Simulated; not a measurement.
Ba₃MgF₈ on the sites of the fluorite structure (relaxed group Cmmm): a relaxation of cell and atoms in a PAW code (PBEsol). The starting cell comes from a relaxation with PBE.

The input:
```yaml
crystal:
  lattice:
    - [4.0810714035, -5.9505176711, 0.0]
    - [4.0810714035, 5.9505176711, 0.0]
    - [0.0, 0.0, 4.4069552948]
  atoms:
    - { symbol: Mg, position: [0.0, 0.0, 0.0] }
    - { symbol: F, position: [0.3809193606, 0.6190806394, 0.5] }
    - { symbol: F, position: [0.1126037224, 0.8873962776, 0.5] }
    - { symbol: Ba, position: [0.5, 0.0, 0.5] }
    - { symbol: F, position: [0.90501021, 0.6773105057, 0.0] }
    - { symbol: F, position: [0.6773105057, 0.90501021, 0.0] }
    - { symbol: Ba, position: [0.0, 0.5, 0.5] }
    - { symbol: F, position: [0.3226894943, 0.09498979, 0.0] }
    - { symbol: F, position: [0.09498979, 0.3226894943, 0.0] }
    - { symbol: Ba, position: [0.5, 0.5, 0.0] }
    - { symbol: F, position: [0.8873962776, 0.1126037224, 0.5] }
    - { symbol: F, position: [0.6190806394, 0.3809193606, 0.5] }
kpoints:
  mp_grid: { grid: [4, 4, 6] }
hamiltonian:
  xc: pbesol
scf:
  occupations: { method: fermi_dirac, width: 0.02 }
relax:
  f_tol: 0.005
  cell: {}
```

Wall time 35 s on 1 × NVIDIA H100 80GB HBM3 with 2 threads of AMD EPYC 7R13 Processor (Zen 3) (shared host), load about 2.1 per core; peak host memory 1.2 GiB.

Abridged output:
```
Functional definition: PBEsol
Crystal: 12 atoms, lattice volume = 214.041 Å³
Basis set: ecut = 420 eV, 4161 PW (Γ)
Bands: 60, of which v1, the nominal top of the filled ones, is band 48 counted from 1 (47 counted from 0)
Symmetry: 8 space group operations
Space group: Cmmm (ITA 65)
k-points: 28 of 96
preconditioner: auto → Resta (q_TF=auto, 2.387 Å⁻¹)  ε∞=3.2  [insulator: Δε(μ)=4.872 eV  σ=0.020 eV  ℏωp=23.8 eV]
relax step 1: F+E_penalty+E_count = -25924.95837750 eV  max|allowed force component| = 9.655e-2 eV/Å  Δτ_max = 0.0000 Å  P = -2.993 GPa  Ω = 214.041 Å³
relax step 2: F+E_penalty+E_count = -25924.83409032 eV  max|allowed force component| = 7.128e-1 eV/Å  Δτ_max = 0.0721 Å  P = +5.539 GPa  Ω = 192.334 Å³  (rejected)
relax step 3: F+E_penalty+E_count = -25925.07710278 eV  max|allowed force component| = 2.091e-2 eV/Å  Δτ_max = 0.0124 Å  P = -0.365 GPa  Ω = 205.446 Å³
relax step 4: F+E_penalty+E_count = -25925.08259795 eV  max|allowed force component| = 1.067e-2 eV/Å  Δτ_max = 0.0037 Å  P = +0.044 GPa  Ω = 204.199 Å³
relax step 5: F+E_penalty+E_count = -25925.08254442 eV  max|allowed force component| = 3.446e-3 eV/Å  Δτ_max = 0.0009 Å  P = +0.020 GPa  Ω = 204.242 Å³
relax step 6: F+E_penalty+E_count = -25925.08251099 eV  max|allowed force component| = 4.294e-4 eV/Å  Δτ_max = 0.0009 Å  P = +0.001 GPa  Ω = 204.265 Å³
relax step 7: F+E_penalty+E_count = -25925.06057379 eV  max|allowed force component| = 4.152e-4 eV/Å  Δτ_max = 0.0000 Å  P = -0.241 GPa  Ω = 204.265 Å³  (SCF on a basis re-selected at this cell)
relax step 8: F+E_penalty+E_count = -25925.06338417 eV  max|allowed force component| = 4.668e-4 eV/Å  Δτ_max = 0.0023 Å  P = -0.005 GPa  Ω = 203.548 Å³
relax step 9: F+E_penalty+E_count = -25925.06124908 eV  max|allowed force component| = 5.204e-4 eV/Å  Δτ_max = 0.0000 Å  P = -0.018 GPa  Ω = 203.548 Å³  (SCF on a basis re-selected at this cell)
SCF converged after 7 iterations
Free energy (F): -25925.061249 eV
Fermi energy:    7.006705 eV
--- Per-component energies (eV) ---
  E_band       = -673.429040
  E_kinetic    = 2240.678392
  E_local      = -7443.036919
  E_nonlocal   = 860.658265
  E_hartree    = 2799.263532
  E_xc         = -1165.491978
  E_vxc        = -1264.481235
  E_paw        = -17252.420437
  E_vpaw       = -665.790683
  E_ewald      = -5965.581036
  E_core_change = 0.852703
--- Stress (GPa, compression-positive) ---
       -0.014390       0.000000       0.000000
        0.000000      -0.016304       0.000000
        0.000000       0.000000      -0.023804
  P = ⅓ Tr σ = -0.0182 GPa (-0.182 kbar)
--- Relaxed structure (7 steps of the walk, 6 accepted, 2 SCFs on fresh bases) ---
  F+E_penalty+E_count = -25925.06124908 eV   max|allowed force component| = 5.204e-4 eV/Å
  cell:  # Å, volume = 203.5483 Å³
    - [4.030177, -5.864978, 0.000000]
    - [4.030177, 5.864978, 0.000000]
    - [0.000000, 0.000000, 4.305732]
  atoms:
    - { symbol: Mg, position: [0.000000, 0.000000, 0.000000] }
    - { symbol: F, position: [0.380480, 0.619520, 0.500000] }
    - { symbol: F, position: [0.111262, 0.888738, 0.500000] }
    - { symbol: Ba, position: [0.500000, 0.000000, 0.500000] }
    - { symbol: F, position: [0.903591, 0.675324, 0.000000] }
    - { symbol: F, position: [0.675324, 0.903591, 0.000000] }
    - { symbol: Ba, position: [0.000000, 0.500000, 0.500000] }
    - { symbol: F, position: [0.324676, 0.096409, 0.000000] }
    - { symbol: F, position: [0.096409, 0.324676, 0.000000] }
    - { symbol: Ba, position: [0.500000, 0.500000, 0.000000] }
    - { symbol: F, position: [0.888738, 0.111262, 0.500000] }
    - { symbol: F, position: [0.619520, 0.380480, 0.500000] }
```

In 7 steps the volume changed by -4.9 %; between the first SCF and the last, each on a basis chosen for its cell, the energy fell by 8.6 meV an atom. Final cell: the symmetry is Cmmm (No. 65, orthorhombic); conventional cell a = 8.060 Å, b = 11.730 Å, c = 4.306 Å, 16.96 Å³ an atom. Around Mg lie 8 F at 2.16–2.52 Å; around F lie 4 Ba at 2.53–2.57 Å; around F lie 2 Mg at 2.52 Å and 2 Ba at 2.59 Å; around Ba lie 8 F at 2.53–2.70 Å; around F lie 1 Mg at 2.16 Å and 3 Ba at 2.69–2.70 Å; around Ba lie 8 F at 2.57–2.69 Å.

No spin polarisation. The prototype was imposed, so other structures may be more stable.
